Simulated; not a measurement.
All numbers below come from an electronic-structure code, DFT PBE, scalar-relativistic, plane waves, PAW. Settings: cutoff 420 eV, Γ-centred meshes spaced at most about 0.3 Å⁻¹, and about 0.25 Å⁻¹ or finer for metals (2π included), Gaussian smearing. No spin polarisation in the final relaxations.

Temperature and zero-point effects are left out. All come from trial cells, and lower structures may exist.

**Question.** These unrelaxed guesses for TaTi₄ are each relaxed within their symmetry. Order them by the energy at which they end, lowest first.
A.

```
Ti Ta
1.0
     4.38293    0.00000    0.00000
     0.00000    4.38293    0.00000
     0.00000    0.00000    4.38293
Ti Ta
4 1
Direct
  0.00000 0.50000 0.50000
  0.50000 0.00000 0.50000
  0.50000 0.50000 0.00000
  0.50000 0.50000 0.50000
  0.00000 0.00000 0.00000
```

B.

```
Ti Ta
1.0
    -2.87434    2.87434    2.87434
     2.87434   -2.87434    2.87434
     2.87434    2.87434   -2.87434
Ti Ta
4 1
Direct
  0.34400 0.34400 0.34400
  0.65600 0.00000 0.00000
  0.00000 0.00000 0.65600
  0.00000 0.65600 0.00000
  0.00000 0.00000 0.00000
```

C.

```
Ti Ta
1.0
     4.53674    0.00000    0.00000
    -2.26837    3.92894    0.00000
     0.00000    0.00000    5.07713
Ti Ta
4 1
Cartesian
  2.2684 0.0000 2.5386
  -1.1342 1.9645 2.5386
  1.1342 1.9645 2.5386
  0.0000 0.0000 0.0000
  0.0000 0.0000 2.5386
```

**Answer.** A (ends in Pm-3m, 0 meV/atom), B (ends in Im-3m, 81 meV/atom), C (ends in P6/mmm, 244 meV/atom). Even the lowest end lies +0.93 eV/atom against the elements.

These runs have no spin–orbit coupling, which can matter for Ta. Cells relaxed within their symmetry can be saddle points. Some types were kept out of the candidates beforehand, so the set may lack a known form.

Time and hardware: 3 of the runs behind this (PBE cell relaxation; inputs of 5 atoms) needed 11 to 54 s of wall time each, on one thread of Intel Xeon 6975P-C (Granite Rapids). Launch command: `dft run input.yaml --threads 1 --pin off --max-ram 2560MiB --backend cpu --events-out ev --progress --plain --runs-dir out`. The hosts were shared, so the times are rough. The program was a development build.
